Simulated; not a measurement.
The calculation used DFT PBE, scalar-relativistic, plane waves, PAW. All cells share a 420 eV cutoff and Γ-centred k meshes spaced about 0.3 Å⁻¹ or finer (0.25 for metals, 2π included). Collinear spin in cells that started with moments and kept them past the coarse steps, no spin elsewhere.

Temperature and zero-point effects are left out. All come from trial cells, and lower structures may exist.

Question: Order these relaxed structures of MnB4W by energy, lowest first, with the energy over the lowest of them.
1.

```cif
data_structure
_symmetry_space_group_name_H-M 'Pmmm'
_symmetry_Int_Tables_number 47
_cell_length_a 3.0379
_cell_length_b 3.0994
_cell_length_c 5.3193
_cell_angle_alpha 90.000
_cell_angle_beta 90.000
_cell_angle_gamma 90.000
_cell_volume 50.09
loop_
_atom_site_label
_atom_site_type_symbol
_atom_site_symmetry_multiplicity
_atom_site_Wyckoff_symbol
_atom_site_fract_x
_atom_site_fract_y
_atom_site_fract_z
_atom_site_occupancy
Mn1 Mn 1 a 0.00000 0.00000 0.00000 1
B1 B 2 r 0.00000 0.50000 0.67464 1
B2 B 2 t 0.50000 0.50000 0.83964 1
W1 W 1 d 0.50000 0.00000 0.50000 1
```

2.

```cif
data_structure
_symmetry_space_group_name_H-M 'P-6m2'
_symmetry_Int_Tables_number 187
_cell_length_a 2.8707
_cell_length_b 2.8707
_cell_length_c 7.3571
_cell_angle_alpha 90.000
_cell_angle_beta 90.000
_cell_angle_gamma 120.000
_cell_volume 52.50
loop_
_atom_site_label
_atom_site_type_symbol
_atom_site_symmetry_multiplicity
_atom_site_Wyckoff_symbol
_atom_site_fract_x
_atom_site_fract_y
_atom_site_fract_z
_atom_site_occupancy
Mn1 Mn 1 a 0.00000 0.00000 0.00000 1
B1 B 2 g 0.00000 0.00000 0.72048 1
B2 B 2 i 0.66667 0.33333 0.81144 1
W1 W 1 f 0.66667 0.33333 0.50000 1
```

3.

```cif
data_structure
_symmetry_space_group_name_H-M 'P6/mmm'
_symmetry_Int_Tables_number 191
_cell_length_a 3.0091
_cell_length_b 3.0091
_cell_length_c 6.3093
_cell_angle_alpha 90.000
_cell_angle_beta 90.000
_cell_angle_gamma 120.000
_cell_volume 49.47
loop_
_atom_site_label
_atom_site_type_symbol
_atom_site_symmetry_multiplicity
_atom_site_Wyckoff_symbol
_atom_site_fract_x
_atom_site_fract_y
_atom_site_fract_z
_atom_site_occupancy
Mn1 Mn 1 a 0.00000 0.00000 0.00000 1
B1 B 4 h 0.66667 0.33333 0.76397 1
W1 W 1 b 0.00000 0.00000 0.50000 1
```

Answer: 2 (0 meV/atom), 3 (94 meV/atom), 1 (140 meV/atom). Forms: 2 P-6m2, moments up to 0.2 μB; 3 P6/mmm, moments up to 2.0 μB; 1 Pmmm, moments up to 2.2 μB. Counting B atoms around Mn and W (those within 1.25 times the shortest such distance or 1.15 times the sum of covalent radii): cell 2 has Mn 8, W 8; cell 3 has Mn 12, W 12; cell 1 has Mn 12, W 12. Cell 2 holds B–B nets (shortest 1.79 Å); cell 3 holds B–B nets (shortest 1.74 Å); cell 1 holds B–B nets (shortest 1.71 Å).

Spin–orbit coupling, which can matter for W, is left out. Another magnetic order may lie lower. Cells relaxed within their symmetry can be saddle points. Some structure types and database cells were kept out of the candidates from the start, so a known form may be missing.

Run times: 6 of the runs behind this (PBE cell relaxation; inputs of 6 atoms) took 13 to 77 s of wall time each (median 66 s), on one thread of Intel Xeon 6975P-C (Granite Rapids). Launch command: `dft run input.yaml --threads 1 --pin off --max-ram 2560MiB --backend cpu --events-out ev --progress --plain --runs-dir out`. The hosts were shared, so the times are rough. The program was a development build.
